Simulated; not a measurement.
# Si started on an Al site next to Si started on an Al site in wurtzite AlN, 96 atoms, charge 0

All numbers come from an electronic-structure code (PAW, plane waves, no spin–orbit coupling) at the single k point (¼, ¼, ¼) without its symmetry partners. The atoms were relaxed with PBEsol in a fixed cell; other functionals are single points on those atoms unless said otherwise. The valence top and gap of the host come from its small cell on a dense mesh, with the band extrema sought between the mesh points, lined up by the mean potential, PBEsol gap 4.09 eV, r²SCAN gap 4.82 eV.

Relaxed structure:

```
Al Si N
1.0
     9.34145    0.00000    0.00000
     0.00000   10.78657    0.00000
     0.00000    0.00000    9.96706
Al Si N
46 2 48
Cartesian
  1.5751 1.0883 2.5372
  1.5568 0.8903 7.4435
  0.1625 3.5124 2.5385
  9.3353 3.5964 7.4508
  4.7007 0.9005 2.4547
  4.6788 0.8928 7.4426
  3.1087 3.5952 7.4205
  1.5678 6.3309 2.4557
  1.5522 6.3060 7.4432
  0.0175 9.0261 2.4747
  0.0002 8.9902 7.4732
  7.7836 0.8926 2.4668
  7.7777 0.8945 7.4587
  6.1873 3.6021 2.4619
  6.2396 3.5942 7.4886
  4.6313 6.2262 2.4669
  4.6727 6.3036 7.4786
  3.1084 9.0268 2.4758
  3.1134 8.9876 7.4721
  7.7980 6.2664 2.4788
  7.7860 6.2950 7.4866
  6.2209 8.9597 2.4756
  6.2271 8.9891 7.4694
  9.3349 1.7910 4.9875
  9.3394 1.7940 9.9312
  3.0989 1.7967 4.9606
  3.1415 1.8037 9.8844
  1.5412 4.4768 4.9555
  1.5702 4.5217 9.8837
  9.3369 7.1895 4.9619
  0.0026 7.2045 9.9587
  6.2101 1.7980 4.9684
  6.2290 1.7961 9.9596
  4.6259 4.4663 0.0465
  3.1041 7.1738 4.9720
  3.1107 7.1987 9.9598
  1.5555 9.8600 4.9786
  1.5631 9.9193 0.0154
  7.7672 4.5170 4.9932
  7.7990 4.4834 0.0296
  6.2427 7.1910 4.9835
  6.2222 7.1710 0.0041
  4.6636 9.8847 4.9638
  4.6763 9.8882 9.9526
  7.7794 9.8860 4.9648
  7.7811 9.8886 9.9608
  2.7658 3.4021 2.6036
  4.7098 4.5177 4.9931
  9.2940 1.7636 1.8357
  9.3341 1.7935 6.8843
  3.2207 1.8256 1.7921
  3.1217 1.8008 6.8564
  1.6238 4.5865 1.7905
  1.5579 4.5008 6.8555
  0.0004 7.2121 1.8946
  9.3319 7.1933 6.8658
  6.2410 1.8048 1.8993
  6.2264 1.8130 6.8618
  4.5266 4.4069 1.9512
  4.6921 4.5073 6.7796
  3.1290 7.2218 1.9021
  3.1245 7.1859 6.8658
  1.5695 9.9668 1.9197
  1.5595 9.8692 6.8808
  7.8139 4.4577 1.9362
  7.7685 4.5050 6.8911
  6.2047 7.1417 1.9118
  6.2255 7.1874 6.8826
  4.6839 9.8898 1.8892
  4.6710 9.8822 6.8644
  7.7688 9.8725 1.8970
  7.7803 9.8838 6.8696
  1.5486 0.8651 4.4471
  1.5689 0.9098 9.3400
  9.2882 3.5993 4.4485
  0.0033 3.6028 9.3492
  4.6576 0.9043 4.3660
  4.6954 0.8864 9.3288
  3.2547 3.6802 4.4425
  3.1194 3.6032 9.2964
  1.5564 6.2761 4.3669
  1.5558 6.3263 9.3296
  9.3347 8.9834 4.3810
  0.0044 9.0040 9.3774
  7.7671 0.9083 4.3803
  7.7725 0.8947 9.3501
  6.1412 3.6550 4.4177
  6.2096 3.6069 9.3884
  4.6825 6.1952 4.4205
  4.6613 6.2655 9.3765
  3.1222 8.9624 4.3833
  3.1160 8.9947 9.3741
  7.7785 6.2944 4.3862
  7.7878 6.2876 9.3882
  6.2148 8.9733 4.3826
  6.2275 8.9699 9.3732
```

Chemical potentials μ are those of reference phases of the elements at zero temperature by the same functional (the usual solids, diamond for C, grey Sn, and the molecules H2, N2, O2, F2, Cl2, Br2 and S8).

```csv
functional,E(defect) − E(host) − Σ nμ + q·E_VBM (eV),monopole (eV),alignment (eV),formation energy at E_F = VBM (eV),moment (μB),"wall time, shared host"
PBEsol,5.49,0.00,0.00,5.49,0 (no spin),40 s on NVIDIA H100 (relaxation)
r²SCAN,6.58,0.00,0.00,6.58,0 (no spin),20 s on NVIDIA H100
```

r²SCAN one-electron levels near the gap (the ten most localised at most), from the host's valence top:

| level (eV) | spin | filling | atoms sharing it | element of the atom with most weight |
| --- | --- | --- | --- | --- |
| -0.25 | both | 2.00 | 27.9 | N |
| -0.22 | both | 2.00 | 44.9 | spread |
| 3.61 | both | 2.00 | 8.8 | Si |

All elements are taken at their own reference at once; growth conditions shift these energies, within the limits that competing phases set.

One k point and a cell of this size can leave errors of several tenths of an eV in such numbers.
